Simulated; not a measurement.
## Cd3Te: from a trial structure to a relaxed crystal

Computed with DFT PBE, scalar-relativistic, plane waves, PAW. Cutoff 420 eV, Γ-centred k mesh, Gaussian smearing, no spin polarisation in the final step.

Cd3Te was placed on the anti-BiF3 (D0_3) structure type (Fm-3m, No. 225), with Te in place of Bi, Cd in place of F, at a guessed volume.

```xyz
4
Lattice="0.0000 3.9078 3.9078 3.9078 0.0000 3.9078 3.9078 3.9078 0.0000" Properties=species:S:1:pos:R:3 pbc="T T T"
Cd    3.9078    3.9078    3.9078
Cd    1.9539    1.9539    1.9539
Cd    5.8617    5.8617    5.8617
Te    0.0000    0.0000    0.0000
```

Cell and atoms relax at zero pressure; the relaxation can't lower the symmetry of the start.

Energies over the elements count from the elements' standard structures at the same level, with no empirical corrections.

Task: Describe the relaxed structure.

Result: It keeps Fm-3m (No. 225). The result has the BiF3 (D0_3) structure. Conventional cell: a = 7.547 Å. Around Cd on Wyckoff site b (1 atom of the primitive cell) lie 8 Cd at 3.27 Å and 6 Te at 3.77 Å; Cd on Wyckoff site c (2 atoms of the primitive cell) has 4 Cd at 3.27 Å, 4 Te at 3.27 Å and 6 Cd at 3.77 Å; around Te lie 8 Cd at 3.27 Å and 6 Cd at 3.77 Å.

```
Cd Te
1.0
     0.00000    3.77351    3.77351
     3.77351    0.00000    3.77351
     3.77351    3.77351    0.00000
Cd Te
3 1
Direct
  0.50000 0.50000 0.50000
  0.25000 0.25000 0.25000
  0.75000 0.75000 0.75000
  0.00000 0.00000 0.00000
```

Task: What are its volume, energy, density and gap?

Result: The volume per atom is 26.87 Å³. The density is 7.18 g/cm³ and the energy over the elements is 0.07 eV/atom. The gap on the 10×10×10 mesh is 0 eV (a metal).

The final run used a 10×10×10 mesh on its 4-atom cell and 0.10 eV smearing. The k mesh leaves about 4 meV/atom of noise in metals. Spin–orbit coupling is left out. Symmetry constrained the relaxation, so the result can be a saddle point. The steps took about 90 core-seconds in all.

Cost: 3 runs of about 1.6 core-minutes in all, on Arm Neoverse V1 (shared hosts).